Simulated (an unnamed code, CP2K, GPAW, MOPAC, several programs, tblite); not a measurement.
**Many methods on one cell: SrCl2 (CdCl2 type)**

SrCl2 (CdCl2 type) (no longer in that coordination), relaxed with r2SCAN+rVV10 in the unnamed code, was computed with several methods. The symmetry is Fm-3m (No. 225, cubic); conventional cell a = 6.951 Å, 27.98 Å³ an atom. Sr is surrounded by 8 Cl at 3.01 Å; Cl is surrounded by 4 Sr at 3.01 Å. Spin-unpolarised throughout. Whether this structure exists isn't addressed.

```
Sr Cl
1.0
     2.45672    1.41839    4.01532
    -2.45672    1.41839    4.01532
     0.00000   -2.83678    4.01532
Sr Cl
1 2
Direct
  0.00000 0.00000 0.00000
  0.24995 0.24995 0.24995
  0.75005 0.75005 0.75005
```

Gaps and times are for a single point on this cell; volume and bulk modulus come from each method's own relaxation or energy curve at fixed shape. Times are rough, from shared hosts (Arm Neoverse V1), and each method has its own mesh and cell size. GFN1-xTB (tblite): levels, charges or heat of formation failed a check of plausibility, so no values are given. PM6 (MOPAC), PM7 (MOPAC), GFN1-xTB (tblite), GFN2-xTB (tblite) treat a cluster of cells at its zone centre, which samples few k points: where these miss a band edge, the gap comes out too large for that reason alone. Gaps from k meshes are read at a limited set of points (mesh, symmetry points, PBE's band edges), so each method's own least gap may be somewhat smaller. xTB and the PM methods were fitted mostly to molecules, and can miss a solid's gap by electronvolts. Minimal bases can be far off for gaps. GLLB-SC's gap includes the derivative discontinuity. d marks a direct gap, i an indirect one (no mark: not told apart), a dash a value that wasn't computed or didn't pass its checks.

```csv
method,kind,gap (eV),own volume (Å³/atom),bulk modulus (GPa),atoms computed,processor time
light PBE (260 eV and a coarse mesh),light plane-wave,5.37 i,–,–,3,0.77 s
GFN1-xTB (tblite),tight binding,–,–,–,36,–
PM6 (MOPAC),semi-empirical,8.47,–,–,36,–
PM7 (MOPAC),semi-empirical,10.81,–,–,36,–
GFN2-xTB (tblite),tight binding,3.32,–,–,36,–
PBE,semilocal,5.39 i,–,–,3,4.1 s
PBE/SZV (CP2K),small basis,4.05 i,–,–,3,–
r2SCAN,semilocal,5.98 d,–,–,3,9.3 s
PBE/DZVP (CP2K),small basis,5.33 i,29.40,34,3,–
PBE/single zeta (GPAW),small basis,5.29 i,–,–,3,–
GLLB-SC (GPAW),model potential,9.35,–,–,3,–
```

Against r2SCAN (5.98 eV) and with closed or daggered gaps left aside, the nearest gap at the points sampled is that of PBE (-0.59 eV) and the farthest that of PM7 (MOPAC) (+4.83 eV). r2SCAN is only a yardstick of convenience: semilocal gaps usually lie below measured ones, which GLLB-SC and hybrids aim to mend.
